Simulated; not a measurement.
Sc₅AlN₆: rattling a relaxed structure

The cell was found from a structure generator's guess, not taken from experiment.

Computed with DFT PBE, scalar-relativistic, plane waves, PAW. Plane waves to 420 eV, a k mesh through Γ of 12×12×4 on the computed 12-atom cell and Gaussian smearing (0.01 eV); no spin polarisation.

The cell below (12 atoms, space group P-3m1 (No. 164)) is relaxed within its symmetry.

```
Sc Al N
1.0
     3.14712    0.00000    0.00000
    -1.57356    2.72549    0.00000
     0.00000    0.00000   15.36179
Sc Al N
5 1 6
Direct
  0.33333 0.66667 0.82948
  0.66667 0.33333 0.65874
  0.33333 0.66667 0.34126
  0.66667 0.33333 0.17052
  0.00000 0.00000 0.00000
  0.00000 0.00000 0.50000
  0.00000 0.00000 0.74416
  0.33333 0.66667 0.57368
  0.66667 0.33333 0.42632
  0.00000 0.00000 0.25584
  0.33333 0.66667 0.08527
  0.66667 0.33333 0.91473
```

For the test it was strained at random (σ = 1.5 % a component), the atoms were moved at random (σ = 0.10 Å), and all was relaxed again on a coarse 6×6×2 mesh (in the run’s order of axes) with 0.20 eV smearing, with no symmetry imposed.

Task: Does it come back?

Result: It returns, within 1 meV/atom of the unmoved cell on that mesh and with the same symmetry when read at 0.1 Å. No instability shows in this cell; modes of other wave vectors, which need another repeat, aren't tested.

Wall-clock times with 12 atoms in the input, where recorded: PBE single point, 13 s; PBE cell relaxation (2 runs), 4.3 to 6.6 min each. They ran on one thread of Intel Xeon at 2.5 GHz (Skylake/Cascade Lake). Launch command: `dft run input.yaml --threads 1 --pin off --max-ram 2560MiB --backend cpu --events-out ev --progress --plain --runs-dir out`. Each time covers all that its run computed. The hosts were shared, and the program was a development build.
